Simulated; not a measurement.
Theory: DFT PBE, scalar-relativistic, plane waves, PAW. Cutoff 420 eV, Γ-centred meshes of about 0.25 Å⁻¹ or finer for metals and 0.3 Å⁻¹ for insulators (2π included), Gaussian smearing. No spin polarisation.

Temperature and zero-point effects are left out.

Compare these two cells of Zr3AlN4, each relaxed at this level.

A.

```
Zr Al N
1.0
     0.00000    4.47486    3.20670
     3.20394    0.00000    3.20670
     3.20394    4.47486    0.00000
Zr Al N
3 1 4
Direct
  0.74841 0.74841 0.75159
  0.24841 0.24841 0.25159
  0.49703 0.49703 0.50297
  0.97725 0.97725 0.02275
  0.99762 0.51376 0.00238
  0.51376 0.99762 0.48624
  0.22499 0.77248 0.22752
  0.77248 0.22499 0.77501
```

B.

```
Zr Al N
1.0
     1.57948    0.91191   10.47460
    -1.57948    0.91191   10.47460
     0.00000   -1.82382   10.47460
Zr Al N
3 1 4
Direct
  0.50000 0.50000 0.50000
  0.25187 0.25187 0.25187
  0.74813 0.74813 0.74813
  0.00000 0.00000 0.00000
  0.87685 0.87685 0.87685
  0.12315 0.12315 0.12315
  0.63121 0.63121 0.63121
  0.36879 0.36879 0.36879
```

**Question.** Which arrangement of the elements on these sites is preferred, and by what margin?

**Answer.** B is lower, by 30 meV/atom. The two share one framework of sites and differ in which element sits where. A has Zr and Al ordered on rock salt sites, space group Fmm2 (No. 42), 11.5 Å³/atom and no gap on its mesh; B has Zr and Al ordered on rock salt sites, space group R-3m (No. 166), 11.3 Å³/atom and no gap. Counting N atoms around Al and Zr (those within 1.25 times the shortest such distance or 1.15 times the sum of covalent radii; a plus sign parts nearer from farther groups), A has Zr 6, Al 4+2 and B has Zr 6, Al 6. In A, Zr on a site of symmetry 2 is surrounded by 6 N at 2.24–2.28 Å, 4 Al at 3.12–3.26 Å and 8 Zr at 3.18–3.21 Å; Al is surrounded by 4 N at 2.03–2.10 Å, 2 N at 2.43 Å and 12 Zr at 3.08–3.33 Å; N on its first site has 1 Al at 2.10 Å, 4 Zr at 2.24–2.27 Å and 1 Al at 2.43 Å; 2 more sites not described. In B, Zr on a site of symmetry -3m has 6 N at 2.28 Å and 12 Zr at 3.16–3.24 Å; around Al lie 6 N at 2.14 Å, 6 Zr at 3.14 Å and 6 Al at 3.16 Å; N on its first site has 6 Zr at 2.25–2.28 Å; 2 more sites not described. Both come from trial cells of a structure search.

The k mesh leaves some 4 meV/atom of noise in the energy of each metallic cell. Trial moments fell under 0.15 μB along the way in Fmm2 and R-3m; another start might hold them. With atoms moved at random, B came back. A had no clear such test and can be a saddle point.

Wall time of the runs, where recorded: PBE single point (2 runs, 8 atoms), 11 s each on one thread; PBE cell relaxation (2 runs, 8 atoms), 67 s to 1.8 min each on one thread; PBE phonon run, 18 min on 3 threads. They ran on Intel Xeon 6975P-C (Granite Rapids). Launch command of the longest: `dft run input.yaml --threads 3 --pin off --max-ram 7680MiB --backend cpu --events-out ev --progress --plain --runs-dir out`. Each time covers all that its run computed. The hosts were shared, so the times are rough. The program was a development build.
